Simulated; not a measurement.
Level of theory: DFT PBE, scalar-relativistic, plane waves, PAW. All cells share a 420 eV cutoff and Γ-centred k meshes spaced at most about 0.3 Å⁻¹ (about 0.25 or finer for metals, 2π included). No spin polarisation.

The zero of energy is the elements' standard structures at the same level (O₂ as a molecule); no fitted shifts are applied.

These are static total energies at zero pressure. The comparison covers the computed candidates alone. These runs have no spin–orbit coupling, which can matter for Bi. An odd number of electrons in the primitive cell allows no gap without spin; a larger cell or a magnetic state could open one.

A search for Ge2BiO2 gave 5 distinct relaxed structures. Coordination counts O atoms around Bi and Ge (those within 1.25 times the shortest such distance or 1.15 times the sum of covalent radii, 1.27 where that leaves under three; the shortest distance is added where it exceeds 1.18 times the sum of covalent radii). Cells relaxed within their symmetry can be saddle points.

Question: Which structure of Ge2BiO2 came out lowest?

Answer: The one with space group I4/mmm (No. 139), reached from: Gd2BiO2 type (I4/mmm). It has a = 3.511 Å, c = 15.440 Å, 19.0 Å³/atom, no gap on the mesh. Around Ge lie 4 O at 2.07 Å, 4 Ge at 3.31 Å, 4 Ge at 3.51 Å and 4 Bi at 3.72 Å; Bi has 4 Bi at 3.51 Å and 8 Ge at 3.72 Å; O has 4 Ge at 2.07 Å and 4 O at 2.48 Å. Its energy over the elements is −0.64 eV/atom. Whether it is stable depends on the other phases of the system, which aren't compared here. An observed structure of this formula, if there is one, may be missing.

```cif
data_structure
_symmetry_space_group_name_H-M 'I4/mmm'
_symmetry_Int_Tables_number 139
_cell_length_a 3.5110
_cell_length_b 3.5110
_cell_length_c 15.4403
_cell_angle_alpha 90.000
_cell_angle_beta 90.000
_cell_angle_gamma 90.000
_cell_volume 190.33
loop_
_atom_site_label
_atom_site_type_symbol
_atom_site_symmetry_multiplicity
_atom_site_Wyckoff_symbol
_atom_site_fract_x
_atom_site_fract_y
_atom_site_fract_z
_atom_site_occupancy
Ge1 Ge 4 e 0.50000 0.50000 0.17919 1
Bi1 Bi 2 a 0.00000 0.00000 0.00000 1
O1 O 4 d 0.00000 0.50000 0.25000 1
```

Question: How much higher is the P-3m1 structure with 18.2 Å³/atom and coordination Ge 3, Bi 2 from 2.6 Å (reached from: random cell)?

Answer: 106 meV/atom. It has no gap on its mesh.

Question: How much higher is the P6mm structure with 16.6 Å³/atom and coordination Ge 1, Bi 6 from 2.6 Å (reached from: random cell)?

Answer: 176 meV/atom. It has no gap on its mesh. It holds Ge–Ge nets (shortest 2.61 Å).

Some candidate types were left out of the draw beforehand, so a known form may be missing.
